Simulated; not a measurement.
# YbSi2Ni2 (element-swapped structure): how the settings move a single-point run

Question: which choices in the input matter for YbSi2Ni2 (element-swapped structure)?

Method: reference: DFT r2SCAN, plane waves, PAW, scalar-relativistic, no spin polarisation.

1 further run of the same task is left out (for a known fault of the program).

## (1) The structure to begin with

It takes space group I4/mmm (No. 139, tetragonal). The conventional cell has a = 3.981 Å, b = 3.981 Å, c = 9.570 Å, α = 90.00°, β = 90.00°, γ = 90.00°. Around Ni (site symmetry -4m2) lie 4 Si at 2.32 Å. Si (site symmetry 4mm) has 4 Ni at 2.32 Å and 1 Si at 2.39 Å and 4 Yb at 3.06 Å as nearest neighbours. Yb (site symmetry 4/mmm) is surrounded by 8 Si at 3.06 Å and 8 Ni at 3.11 Å.

As a file:

```
Ni Si Yb
1.0
     0.00000    3.98119    0.00000
     3.98119    0.00000    0.00000
     1.99060    1.99060   -4.78519
Ni Si Yb
2 2 1
Direct
  0.75000 0.25000 0.50000
  0.25000 0.75000 0.50000
  0.37500 0.37500 0.25000
  0.62500 0.62500 0.75000
  0.00000 0.00000 0.00000
```

## (2) Baseline

Contents of input.yaml:

```yaml
crystal:
  lattice:
    - [0.0, 3.981194, 0.0]
    - [3.981194, 0.0, 0.0]
    - [1.990597, 1.990597, -4.785188]
  atoms:
    - { symbol: Ni, position: [0.75, 0.25, 0.5] }
    - { symbol: Ni, position: [0.25, 0.75, 0.5] }
    - { symbol: Si, position: [0.375, 0.375, 0.25] }
    - { symbol: Si, position: [0.625, 0.625, 0.75] }
    - { symbol: Yb, position: [0.0, 0.0, 0.0] }
  symmetry: { tolerance: 0.0003 }
kpoints:
  mp_grid: { grid: [5, 5, 5], shift: [0, 0, 0] }
magnetization:
  spin_polarized: false
scf:
  occupations: { method: fermi_dirac, width: 0.0253 }
hamiltonian:
  pseudopotentials: { kind: paw }
  xc: r2scan
basis:
  ecutwfc: 500
output:
  forces: true
  stress: true
  eigenvalues: true
```

Command:

```console
dft run input.yaml --threads 1 --pin off --max-ram 2560MiB --backend cpu --events-out ev --progress --plain --runs-dir out
```

Log, cut to the lines that bear on the results:

```text
Warning: RAYON_NUM_THREADS=1 ignored (pool sized by the plan → 1); use --threads N
[...]
Pseudopotentials: kind: paw
Pseudopotential: Ni, paw, valence charge 18, recommended cutoff 500 eV (meta_gga), Ni.paw
Pseudopotential: Si, paw, valence charge 4, recommended cutoff 500 eV (meta_gga), Si.paw
Pseudopotential: Yb, paw, valence charge 24, recommended cutoff 500 eV (meta_gga), Yb.paw
Functional definition: r2SCAN
[...]
Crystal: 5 atoms, lattice volume = 75.845 Å³
Basis set: ecut = 500 eV, 1905 PW (Γ), exchange–correlation on 120×120×180 points (64 copies of the dense FFT grid, shifted against one another)
Bands: 41, of which v1, the nominal top of the filled ones, is band 34 counted from 1 (33 counted from 0)
Symmetry: 16 space group operations
Space group: I4/mmm (ITA 139), of the structure as read, at distance tolerance 1.3e-3 Å
k-points: 18 of 125
[...]
SCF iter   1: F=—  HF=-26778.352080 eV  |F-HF|=—  |Δ(HF+E_count)|=         —  Δρ=4.20e-2  dr2=1.17e0  dr2_τ=1.07e-1  ethr=1.77e-3  ⟨swp⟩=5.8  Hψ=3417  notcnv=0  defer=2
[...]
SCF iter  16: F=-26778.338515 eV  HF=-26778.338515 eV  |F-HF|=3.09e-9  |Δ(HF+E_count)|=  7.35e-10  Δρ=2.18e-6  dr2=4.34e-9  dr2_τ=4.58e-10  ethr=1.47e-10  ⟨swp⟩=11.2  Hψ=4324  notcnv=0
[...]
SCF converged after 16 iterations
Free energy (F): -26778.338515 eV
[...]
E sigma→0 (E₀):  -26778.332108 eV
Entropy (-TS):   -0.012814 eV (-2.563 meV/atom)
Fermi energy:    13.964385 eV
[...]
--- Forces (eV/Å), atoms counted from 1 ---
  atom   1  Ni     0.00000000     0.00000000     0.00000000
  atom   2  Ni     0.00000000     0.00000000     0.00000000
  atom   3  Si     0.00000000     0.00000000    -0.65808613
  atom   4  Si     0.00000000     0.00000000     0.65808613
  atom   5  Yb    -0.00000000     0.00000000     0.00000000
[...]
--- Stress (GPa, compression-positive) ---
       -5.691329       0.000000       0.000000
        0.000000      -5.691329       0.000000
        0.000000       0.000000      -2.704262
  P = ⅓ Tr σ = -4.6956 GPa (-46.956 kbar)
--- Band table (eV; the first three rows and the last of 18) ---
[...]
```

It took 13 s on 1 thread of Arm Neoverse V2, shared host; peak memory 0.56 GiB.

## (3) Changed: occupations.method gaussian, occupations.width 0.001, eigensolver.kind davidson, basis.precision f64

input.yaml: that of step 2 with these lines changed.

```diff
@@ -17,3 +17,4 @@
 scf:
-  occupations: { method: fermi_dirac, width: 0.0253 }
+  occupations: { method: gaussian, width: 0.001 }
+  eigensolver: { kind: davidson }
 hamiltonian:
@@ -23,2 +24,3 @@
   ecutwfc: 500
+  precision: f64
 output:
```

Command:

```console
dft run input.yaml --threads 1 --pin off --max-ram 2560MiB --backend cpu --events-out ev --progress --plain --runs-dir out
```

Log, cut to the lines that bear on the results:

```text
Warning: RAYON_NUM_THREADS=1 ignored (pool sized by the plan → 1); use --threads N
[...]
Pseudopotentials: kind: paw
Pseudopotential: Ni, paw, valence charge 18, recommended cutoff 500 eV (meta_gga), Ni.paw
Pseudopotential: Si, paw, valence charge 4, recommended cutoff 500 eV (meta_gga), Si.paw
Pseudopotential: Yb, paw, valence charge 24, recommended cutoff 500 eV (meta_gga), Yb.paw
Functional definition: r2SCAN
[...]
Crystal: 5 atoms, lattice volume = 75.845 Å³
Basis set: ecut = 500 eV, 1905 PW (Γ), exchange–correlation on 120×120×180 points (64 copies of the dense FFT grid, shifted against one another)
Bands: 41, of which v1, the nominal top of the filled ones, is band 34 counted from 1 (33 counted from 0)
Symmetry: 16 space group operations
Space group: I4/mmm (ITA 139), of the structure as read, at distance tolerance 1.3e-3 Å
k-points: 18 of 125
[...]
SCF iter   1: F=—  HF=-26778.342006 eV  |F-HF|=—  |Δ(HF+E_count)|=         —  Δρ=4.28e-2  dr2=1.21e0  dr2_τ=1.07e-1  ethr=1.77e-3  ⟨swp⟩=12.0  Hψ=3703  notcnv=1
[...]
SCF iter  18: F=-26778.331626 eV  HF=-26778.331626 eV  |F-HF|=8.97e-8  |Δ(HF+E_count)|=   3.76e-8  Δρ=1.04e-5  dr2=6.29e-8  dr2_τ=1.09e-9  ethr=2.28e-9  ⟨swp⟩=2.0  Hψ=1334  notcnv=0
[...]
SCF converged after 18 iterations
Free energy (F): -26778.331626 eV
[...]
E sigma→0 (E₀):  -26778.331611 eV
Entropy (-TS):   -0.000029 eV (-0.006 meV/atom)
Fermi energy:    13.969044 eV
[...]
--- Forces (eV/Å), atoms counted from 1 ---
  atom   1  Ni     0.00000000     0.00000000     0.00000000
  atom   2  Ni     0.00000000     0.00000000    -0.00000000
  atom   3  Si     0.00000000     0.00000000    -0.70252371
  atom   4  Si     0.00000000     0.00000000     0.70252371
  atom   5  Yb    -0.00000000     0.00000000     0.00000000
[...]
--- Stress (GPa, compression-positive) ---
       -5.620033       0.000000       0.000000
        0.000000      -5.620033       0.000000
        0.000000       0.000000      -2.824958
  P = ⅓ Tr σ = -4.6883 GPa (-46.883 kbar)
--- Band table (eV; the first three rows and the last of 18) ---
[...]
```

Wall time 18 s (1 thread of Arm Neoverse V2, shared host); peak memory 0.56 GiB.

Changing the smearing, solver and arithmetic precision moves the energy by +0.1 meV/atom (σ→0 values), and the largest force goes from 0.66 to 0.70 eV/Å. Cost: 18 SCF cycles against 16.

## (4) Changed: occupations.width 0.1, scf.algorithm density_mixing, ecutrho_ratio 12

input.yaml: that of step 2 with these lines changed.

```diff
@@ -17,3 +17,4 @@
 scf:
-  occupations: { method: fermi_dirac, width: 0.0253 }
+  occupations: { method: fermi_dirac, width: 0.1 }
+  algorithm: density_mixing
 hamiltonian:
@@ -23,2 +24,3 @@
   ecutwfc: 500
+  ecutrho_ratio: 12
 output:
```

Command:

```console
dft run input.yaml --threads 1 --pin off --max-ram 2560MiB --backend cpu --events-out ev --progress --plain --runs-dir out
```

Log, cut to the lines that bear on the results:

```text
Warning: RAYON_NUM_THREADS=1 ignored (pool sized by the plan → 1); use --threads N
[...]
Pseudopotentials: kind: paw
Pseudopotential: Ni, paw, valence charge 18, recommended cutoff 500 eV (meta_gga), Ni.paw
Pseudopotential: Si, paw, valence charge 4, recommended cutoff 500 eV (meta_gga), Si.paw
Pseudopotential: Yb, paw, valence charge 24, recommended cutoff 500 eV (meta_gga), Yb.paw
Functional definition: r2SCAN
[...]
Crystal: 5 atoms, lattice volume = 75.845 Å³
Basis set: ecut = 500 eV, 1905 PW (Γ), exchange–correlation on 216×216×288 points (64 copies of the dense FFT grid, shifted against one another)
Bands: 41, of which v1, the nominal top of the filled ones, is band 34 counted from 1 (33 counted from 0)
Symmetry: 16 space group operations
Space group: I4/mmm (ITA 139), of the structure as read, at distance tolerance 1.3e-3 Å
k-points: 18 of 125
[...]
SCF iter  17: F=-26778.427091 eV  HF=-26778.427091 eV  |F-HF|=3.26e-8  |Δ(HF+E_count)|=   1.13e-8  Δρ=7.42e-6  dr2=3.47e-8  dr2_τ=1.94e-10  ethr=1.47e-10  ⟨swp⟩=8.9  Hψ=3392  notcnv=0
[...]
SCF converged after 17 iterations
Free energy (F): -26778.427091 eV
[...]
E sigma→0 (E₀):  -26778.330389 eV
Entropy (-TS):   -0.193403 eV (-38.681 meV/atom)
Fermi energy:    13.979269 eV
[...]
--- Forces (eV/Å), atoms counted from 1 ---
  atom   1  Ni     0.00000000     0.00000000    -0.00000000
  atom   2  Ni     0.00000000     0.00000000     0.00000000
  atom   3  Si     0.00000000     0.00000000    -0.57577626
  atom   4  Si     0.00000000     0.00000000     0.57577626
  atom   5  Yb    -0.00000000     0.00000000     0.00000000
[...]
--- Stress (GPa, compression-positive) ---
       -5.522835       0.000000       0.000000
        0.000000      -5.522835       0.000000
        0.000000       0.000000      -2.684119
  P = ⅓ Tr σ = -4.5766 GPa (-45.766 kbar)
--- Band table (eV; the first three rows and the last of 18) ---
[...]
```

Run time: 25 s. Hardware: 1 thread of Arm Neoverse V2, shared host; peak memory 1.4 GiB.

Changing the smearing, solver and numerical grids moves the energy by +0.3 meV/atom (σ→0 values), and the largest force goes from 0.66 to 0.58 eV/Å. Cost: 17 SCF cycles against 16, 25 s against 13 s.

## (5) Changing settings: hubbard.sites [{species: Ni, l: d, u_eff: 8.0}], hubbard.double_counting fll

input.yaml: that of step 2 with these lines changed.

```diff
@@ -21,2 +21,3 @@
   xc: r2scan
+  hubbard: { sites: [{ species: Ni, l: d, u_eff: 8.0 }], double_counting: fll }
 basis:
```

Command:

```console
dft run input.yaml --threads 1 --pin off --max-ram 2560MiB --backend cpu --events-out ev --progress --plain --runs-dir out
```

Log, cut to the lines that bear on the results:

```text
Warning: RAYON_NUM_THREADS=1 ignored (pool sized by the plan → 1); use --threads N
Ni: projections on atomic orbitals take those of the free atom [Ne] 3s2 3p6 3d8 4s2, of charge +0.00 (hamiltonian.pseudopotentials.projection_atoms); the dataset's partial waves leave at most 1.6e-6 of an orbital's norm unspanned inside its sphere
Si: projections on atomic orbitals take those of the free atom [Ne] 3s2 3p2, of charge +0.00 (hamiltonian.pseudopotentials.projection_atoms); the dataset's partial waves leave at most 6.1e-8 of an orbital's norm unspanned inside its sphere
Yb: projections on atomic orbitals take those of the free atom [Kr 4d10] 4f14 5s2 5p6 5d0 6s2, of charge +0.00 (hamiltonian.pseudopotentials.projection_atoms); the dataset's partial waves leave at most 1.5e-4 of an orbital's norm unspanned inside its sphere
[...]
Pseudopotentials: kind: paw
[...]
SCF iter  18: F=-26771.212013 eV  HF=-26771.212013 eV  |F-HF|=6.06e-8  |Δ(HF+E_count)|=   6.49e-8  Δρ=8.79e-6  dr2=5.46e-8  dr2_τ=2.82e-10  ethr=1.47e-10  ⟨swp⟩=13.4  Hψ=4885  notcnv=0
[...]
SCF converged after 18 iterations
Free energy (F): -26771.212013 eV
[...]
E sigma→0 (E₀):  -26771.207545 eV
Entropy (-TS):   -0.008935 eV (-1.787 meV/atom)
Fermi energy:    13.506671 eV
[...]
--- Forces (eV/Å), atoms counted from 1 ---
  atom   1  Ni     0.00000000     0.00000000     0.00000000
  atom   2  Ni     0.00000000     0.00000000     0.00000000
  atom   3  Si     0.00000000     0.00000000    -0.61079112
  atom   4  Si     0.00000000     0.00000000     0.61079112
  atom   5  Yb    -0.00000000    -0.00000000     0.00000000
[...]
--- Stress (GPa, compression-positive) ---
       -4.332119       0.000000       0.000000
        0.000000      -4.332119       0.000000
        0.000000       0.000000      -4.513550
  P = ⅓ Tr σ = -4.3926 GPa (-43.926 kbar)
--- Band table (eV; the first three rows and the last of 18) ---
[...]
Occupation matrices written to <dir>
```

It took 18 s on 1 thread of Arm Neoverse V2, shared host; peak memory 0.63 GiB.

Changing the Hubbard U moves the energy by +1.43 eV/atom, and the pressure goes from -4.7 to -4.4 GPa and the largest force goes from 0.66 to 0.61 eV/Å. The U term adds an energy of its own, so the shift says nothing about which run is better. Cost: 18 SCF cycles against 16.

## (6) Comparison

```
                                                                                                    run     ending                                        energy change  pressure (GPa)  gap (eV)  force (eV/Å)  cycles  time
                                                                                              reference  converged                                                    0            -4.7      0.00          0.66      16  13 s
1: occupations.method gaussian, occupations.width 0.001, eigensolver.kind davidson, basis.precision f64  converged                                  +0.1 meV/atom (σ→0)            -4.7      0.00          0.70      18  18 s
                               2: occupations.width 0.1, scf.algorithm density_mixing, ecutrho_ratio 12  converged                                  +0.3 meV/atom (σ→0)            -4.6      0.00          0.58      17  25 s
                        3: hubbard.sites [{species: Ni, l: d, u_eff: 8.0}], hubbard.double_counting fll  converged  +1.43 eV/atom (U changed: no physical gain or loss)            -4.4      0.00          0.61      18  18 s
```

Residual by cycle in the longest SCF loop of each run; runs are numbered as in the table. The quantity is the density residual dr2, in eV.

```
cycle  reference   run 1    run 2    run 3
    1       1.17    1.21     1.03      146
    3      0.869   0.889    0.747     20.9
    4      0.353   0.317    0.183       44
    6      0.631  0.0756    0.446      3.4
    7      0.035     0.2    0.013     1.65
    9     0.0137  0.0108   2.2e-4    0.713
   10    0.00165  7.8e-5  0.00174   0.0757
   12     2.4e-4  6.4e-6   4.7e-5  0.00593
   13     1.6e-5  3.4e-5   2.8e-6   7.3e-4
   15     6.6e-7  1.6e-5   3.2e-7   2.7e-4
   16     4.3e-9  7.2e-6   1.1e-7   3.6e-6
   18          -  6.3e-8        -   5.5e-8
```

**Reading.** Of the converged runs whose energies compare with the reference's, «occupations.width 0.1, scf.algorithm density_mixing, ecutrho_ratio 12» moves the energy most (+0.3 meV/atom). A changed U is a change of model: its shifts are not errors of convergence. The reference has no spin polarisation; with Ni and Yb present, a magnetic state may lie lower.

The reference is no final answer either: its f shells have neither a U nor exact exchange and are poorly placed; its mesh is coarse for a cell with so small a gap or none; the structure is made up and not relaxed.
